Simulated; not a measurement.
The calculation used DFT PBE, scalar-relativistic, plane waves, PAW. All cells share a 420 eV cutoff and Γ-centred k meshes spaced at most about 0.3 Å⁻¹ (about 0.25 or finer for metals, 2π included). No spin polarisation.

Each guess is relaxed in cell and atoms at zero pressure, on a coarse mesh first where it starts far from rest and then on a converged one. The steps can't lower the symmetry of the start, but it can rise. Energies are static (0 K, no zero-point motion).

Two unrelaxed guesses for Hf₅F:

Guess 1.

```xyz
6
Lattice="5.6015 0.0000 0.0000 -2.8008 4.8511 0.0000 0.0000 0.0000 4.3527" Properties=species:S:1:pos:R:3 pbc="T T T"
Hf    0.0000    3.2341    0.0000
Hf    2.8008    1.6170    0.0000
Hf    2.8008    0.0000    2.1764
Hf    1.4004    2.4255    2.1764
Hf   -1.4004    2.4255    2.1764
F     0.0000    0.0000    0.0000
```

Guess 2.

```xyz
6
Lattice="3.0183 0.0000 0.0000 0.0000 3.0183 0.0000 0.0000 0.0000 12.7855" Properties=species:S:1:pos:R:3 pbc="T T T"
Hf    1.5092    1.5092    4.2765
Hf    1.5092    1.5092    8.5090
Hf    0.0000    0.0000    2.2501
Hf    0.0000    0.0000   10.5354
Hf    0.0000    0.0000    6.3928
F     1.5092    1.5092    0.0000
```

Question: Which guess leads to the lower structure, and by how much?

Answer: Guess 2 ends lower, by 1.06 eV/atom. Guess 1: P6/mmm at 19.7 Å³/atom → P6/mmm at 24.9 Å³/atom; Guess 2: P4/mmm at 19.4 Å³/atom → P4/mmm at 20.3 Å³/atom. Counting Hf atoms around F (those within 1.25 times the shortest such distance or 1.15 times the sum of covalent radii, 1.27 where that leaves under three; a plus sign parts nearer from farther groups; the shortest distance is added where it exceeds 1.18 times the sum of covalent radii), the end of guess 1 has F 6+12 from 3.3 Å and the end of guess 2 has F 8 from 2.8 Å. End of guess 1. Conventional cell: a = 5.780 Å, c = 5.159 Å. Hf on a site of symmetry -6m2 has 6 Hf at 3.07 Å, 3 Hf at 3.34 Å and 3 F at 3.34 Å; Hf on a site of symmetry mmm is surrounded by 4 Hf at 2.89 Å and 4 Hf at 3.07 Å; F has 6 Hf at 3.34 Å (long against the sum of covalent radii). End of guess 2. Conventional cell: a = 3.118 Å, c = 12.558 Å. Around Hf on a site of symmetry 4mm lie 12 Hf at 3.07–3.22 Å; around Hf on a second site of symmetry 4mm lie 4 F at 2.85 Å, 8 Hf at 3.07–3.12 Å and 1 Hf at 3.61 Å; F has 8 Hf at 2.85 Å and 4 F at 3.12 Å; 1 more site not described.

Ends held by symmetry can be saddle points. Neither end is the lowest form computed: that has space group P-6m2 (No. 187) and lies 121 meV/atom below the better end. These runs have no spin–orbit coupling, which can matter for Hf. A magnetic state wasn't ruled out in cells without spin, among them P4/mmm, P6/mmm. Some types were kept out of the candidates beforehand, so the set may lack a known form.
